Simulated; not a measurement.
input.yaml

```yaml
crystal:
  lattice:
    - [3.7205593211, 0.0, 0.0]
    - [-1.8602796606, 3.2220988884, 0.0]
    - [0.0, 0.0, 12.0962233445]
  atoms:
    - { symbol: Na, position: [1.0, 1.0, 0.0] }
    - { symbol: Na, position: [1.0, 1.0, 0.5] }
    - { symbol: Na, position: [0.3333333333, 0.6666666667, 0.25] }
    - { symbol: Na, position: [0.6666666667, 0.3333333333, 0.75] }
hamiltonian:
  xc: revpbe
  pseudopotentials:
    kind: paw
    paw:
      Na: "pseudopotentials/Na.paw"
basis:
  ecutwfc: 420
  fft_grid_basis: typed
kpoints:
  mp_grid: { grid: [11, 11, 3], shift: [0, 0, 0] }
magnetization:
  spin_polarized: false
scf:
  occupations: { method: fermi_dirac, width: 0.1 }
  lower_state_search: "off"
output:
  stress: true
```

Terminal output

```
Engine: dft, aarch64-unknown-linux-gnu
Pseudopotentials: kind: paw
Pseudopotential: Na, paw, valence charge 9, recommended cutoff 420 eV (normal) 
Functional definition: revPBE
  parameter kappa = 1.245
  parameter beta = 0.06672455060314922
  exchange = pbe_x(kappa = kappa, mu = beta*pi^2/3)
  correlation = pbe_c(beta = beta)
Crystal: 4 atoms, lattice volume = 145.010 Å³
Basis set: ecut = 420 eV, 2837 PW (Γ)
Bands: 22, of which v1, the nominal top of the filled ones, is band 18 counted from 1 (17 counted from 0)
Symmetry: 24 space group operations
Space group: P63/mmc (ITA 194), of the structure as read, at distance tolerance 5.3e-5 Å
k-points: 32 of 363
Non-local potential: Na, projectors of the file, l = 0: 3, l = 1: 2, l = 2: 1
PAW form: soft (Blöchl's): semilocal exchange-correlation on the pseudo side does not see the compensation charge
PAW frozen core: Na, regenerated for the run's functional, and the local potential with it (the file was generated under x = pbe(κ = 0.804, μ = 0.2195149727645171), c = pbe(β = 0.06672455060314922))
PAW one-centre angular grid: Na, 110 points (default); XC on 64 Gauss nodes
Initial density: superposition of atomic densities (neutral atoms: chi_scale 0, normalization atom), corrected by the library's trained network
Initial wavefunctions: pseudopotential atomic-orbital guess
Functional: x = revpbe(κ = 1.245, μ = 0.2195149727645171), c = pbe(β = 0.06672455060314922)
SCF iter   1: F=—  HF=-5953.507327 eV  |F-HF|=—  |Δ(HF+E_count)|=         —  Δρ=2.32e-3  dr2=3.61e-3  ethr=1.77e-3  ⟨swp⟩=4.7  Hψ=2792  notcnv=0
SCF iter   2: F=—  HF=-5953.504524 eV  |F-HF|=—  |Δ(HF+E_count)|=   2.80e-3  Δρ=5.83e-4  dr2=3.89e-4  ethr=1.00e-5  ⟨swp⟩=2.0  Hψ=1479  notcnv=0
SCF iter   3: F=—  HF=-5953.504812 eV  |F-HF|=—  |Δ(HF+E_count)|=   2.88e-4  Δρ=3.02e-4  dr2=1.32e-4  ethr=1.08e-6  ⟨swp⟩=1.7  Hψ=761  notcnv=0
SCF iter   4: F=—  HF=-5953.504945 eV  |F-HF|=—  |Δ(HF+E_count)|=   1.33e-4  Δρ=5.89e-5  dr2=8.58e-6  ethr=3.67e-7  ⟨swp⟩=1.9  Hψ=777  notcnv=0
SCF iter   5: F=—  HF=-5953.504948 eV  |F-HF|=—  |Δ(HF+E_count)|=   2.52e-6  Δρ=1.40e-5  dr2=1.98e-7  ethr=2.38e-8  ⟨swp⟩=2.4  Hψ=1241  notcnv=0
SCF iter   6: F=-5953.504948 eV  HF=-5953.504948 eV  |F-HF|=2.01e-9  |Δ(HF+E_count)|=   4.80e-8  Δρ=3.48e-6  dr2=1.02e-8  ethr=2.78e-10  ⟨swp⟩=3.8  Hψ=2079  notcnv=0
SCF 1 converged in 6 iterations: F = -5953.504948 eV  dr2 = 1.02e-8
SCF converged after 6 iterations
Free energy (F): -5953.504948 eV
Harris-Foulkes:  -5953.504948 eV  (|F-HF|=2.01e-9)
Internal energy: -5953.434271 eV  (E = F + TS)
E sigma→0 (E₀):  -5953.469609 eV
Entropy (-TS):   -0.070677 eV (-17.669 meV/atom)
Fermi energy:    1.958037 eV
--- Per-component energies (eV) ---
  E_band       = -957.256460
  E_kinetic    = 481.216426
  E_local      = -5746.558460  (includes V_loc(G=0)·N_el)
  E_nonlocal   = 459.714129
  E_hartree    = 2101.850617
  E_xc         = -154.752221
  E_vxc        = -197.688610  (∫ρ·V_xc dr)
  E_paw        = -1059.116495  (= ΣΔE_a)
  E_vpaw       = -157.639763  (= ΣTr[D̂ρ^β])
  E_aug_tail   = -0.000121  (compensation charges beyond the density's cutoff)
  E_ewald      = -2035.716002
  E_core_change = -0.072145  (= ΣΔE_core)
  E_smearing   = -0.070677  (= −TS)
  E_closure    = -0.000000  (closes the sum)
  Σ components = -5953.504948   (vs F -5953.504948, Δ=0.00e0)
--- Stress (GPa, compression-positive) ---
        0.627404      -0.000000       0.000000
       -0.000000       0.627404       0.000000
        0.000000       0.000000       0.842881
  P = ⅓ Tr σ = 0.6992 GPa (6.992 kbar)
```

The revPBE equation of state behind this (4 atoms in its input) took 2.1 s of wall time on 2 threads of Arm Neoverse V1. The host was shared with other jobs. The program was a development build.
